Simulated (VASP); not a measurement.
Write the native input for VASP 6.6.1 that does the following.

| Item | Value |
| --- | --- |
| Task | single point |
| Functional | PBE |
| Dispersion | D3(BJ) |
| Potentials or basis | VASP PAW PBE potentials, release 64 (C, O) |
| Cutoff | 520 eV |
| k mesh | 1 × 1 × 1 |
| Occupations | fermi-dirac, width 0.05 eV |
| Spin | no spin polarisation |
| Dipole correction | no |
| Further INCAR settings | LREAL = Auto; ALGO = Normal; EDIFF = 1e-06; NBANDS = 82 |

The structure of CO2 lies in POSCAR:

```
CO2
1.0
    8.0824800000      0.0000000000      0.0000000000
    0.0000000000      8.0824800000      0.0000000000
    0.0000000000      0.0000000000      8.0824800000
C O
8 16
Direct
    0.8182513288      0.1171051459      0.2665765953
    0.4348788986      0.6272703428      0.6895532064
    0.9087309836      0.8799155705      0.6708955667
    0.8870792133      0.3342538429      0.8469306450
    0.3166231157      0.9216478111      0.0984103889
    0.2717235304      0.1300343459      0.5969331195
    0.2682221298      0.4219991884      0.1394745177
    0.7141001277      0.6037998238      0.2281230513
    0.8152819432     -0.0024868605      0.1809098198
    0.8188204610      0.2334184557      0.3548168384
    0.3949654067      0.7315823856      0.6012511011
    0.4868060298      0.5229954172      0.7802184478
    1.0103829518      0.8656501470      0.7704565925
    0.8026620542      0.8906672210      0.5680805891
    0.9070730766      0.1958557274      0.8919168374
    0.8617280835      0.4646469895      0.7920465006
    0.3430630203      0.8360800150     -0.0205135058
    0.2965921351      0.9882115390      0.2199819857
    0.1279310311      0.1529481050      0.5880002178
    0.4115815938      0.1079990300      0.6204160109
    0.2995615207      0.3487295978      0.0182122319
    0.2288653977      0.4945882947      0.2605635894
    0.6123491800      0.6187704764      0.3301709376
    0.8104195742      0.5842018786      0.1237986361
```

The cell was built by a generator and needn't be a form met in nature.

These files were run (other wordings do the same):

INCAR

```
PREC = Accurate
ENCUT = 520
EDIFF = 1E-6
ISMEAR = -1
SIGMA = 0.05
LREAL = Auto
LASPH = True
NELM = 100
ALGO = Normal
ISIF = 2
LWAVE = False
LCHARG = False
GGA = PE
IVDW = 12
NBANDS = 82
```

KPOINTS

```
regular mesh
0
Gamma
  1 1 1
```

Potentials or basis: VASP PAW PBE potentials, release 64 (C, O).

Launch:

```console
$ cat potpaw_PBE.64/C/POTCAR potpaw_PBE.64/O/POTCAR > POTCAR
$ mpirun -np 1 vasp_gam > vasp.out
```

Results of the run:

```yaml
Pressure: 0.5 GPa
Largest_force: 6.932 eV/Å
Band_gap_on_the_k_mesh: 6.08 eV, direct
Dispersion_energy_per_atom: -0.043 eV
```

Caveat: the standard files for N, O and F lose accuracy on very short bonds.

Wall time 51 s on 1 thread of Intel(R) Xeon(R) 6975P-C (Granite Rapids), on a shared host, peak memory 0.46 GiB.
